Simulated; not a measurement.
Method: DFT PBE, scalar-relativistic, plane waves, PAW. Cutoff 420 eV, Γ-centred 12×12×12 mesh (8-atom cell), Gaussian smearing of 0.10 eV, no spin polarisation.

Energies over the elements count from the elements' standard structures at the same level, with no fitted energy shifts. The references include black phosphorus.

Question: Give a relaxed trial structure of an orthorhombic metal with formula CaP₃, with a formation energy near −0.35 eV/atom and about 20 Å³ per atom, in a cell of 8 atoms.

Answer: CaP₃, space group Immm (No. 71). Ca has 8 P at 2.91–3.01 Å; P on a site of symmetry m has 1 P at 2.19 Å, 2 P at 2.46 Å and 3 Ca at 2.91–3.01 Å; around P on a site of symmetry m2m lie 5 P at 2.46–2.55 Å and 2 Ca at 3.00 Å.

```xyz
8
Lattice="-1.8773 3.2005 6.6938 1.8773 -3.2005 6.6938 1.8773 3.2005 -6.6938" Properties=species:S:1:pos:R:3 pbc="T T T"
Ca    0.0000    0.0000    4.3934
Ca    0.0000    0.0000    8.9942
P     1.8773    2.1041    5.1068
P     0.0000    5.3046    1.5870
P     1.8773    1.2747    0.0000
P     1.8773   -2.1041    5.1068
P     0.0000    1.0964    1.5870
P     0.0000    1.9258    6.6938
```

- Volume per atom: 20.11 Å³
- Density: 2.75 g/cm³
- Energy over the elements: −0.35 eV/atom
- Gap on the 12×12×12 mesh of the 8-atom cell: 0 eV (a metal)

It was reached by relaxing an invented guess, and it needn't be the stable form of this composition. The answer needn't be unique; the calculation gave this one.

The reference form of P is held partly by dispersion forces, which this level lacks. Symmetry constrained the relaxation, so the result can be a saddle point.

Wall times with 8 atoms in the input, where recorded: PBE single point, 18 s; PBE cell relaxation (3 runs), 2.3 to 22 min each. They ran on one thread of Intel Xeon at 2.5 GHz (Skylake/Cascade Lake). Launch command: `dft run input.yaml --threads 1 --pin off --max-ram 2560MiB --backend cpu --events-out ev --progress --plain --runs-dir out`. Each time covers all that its run computed. The hosts were shared, and the program was a development build.
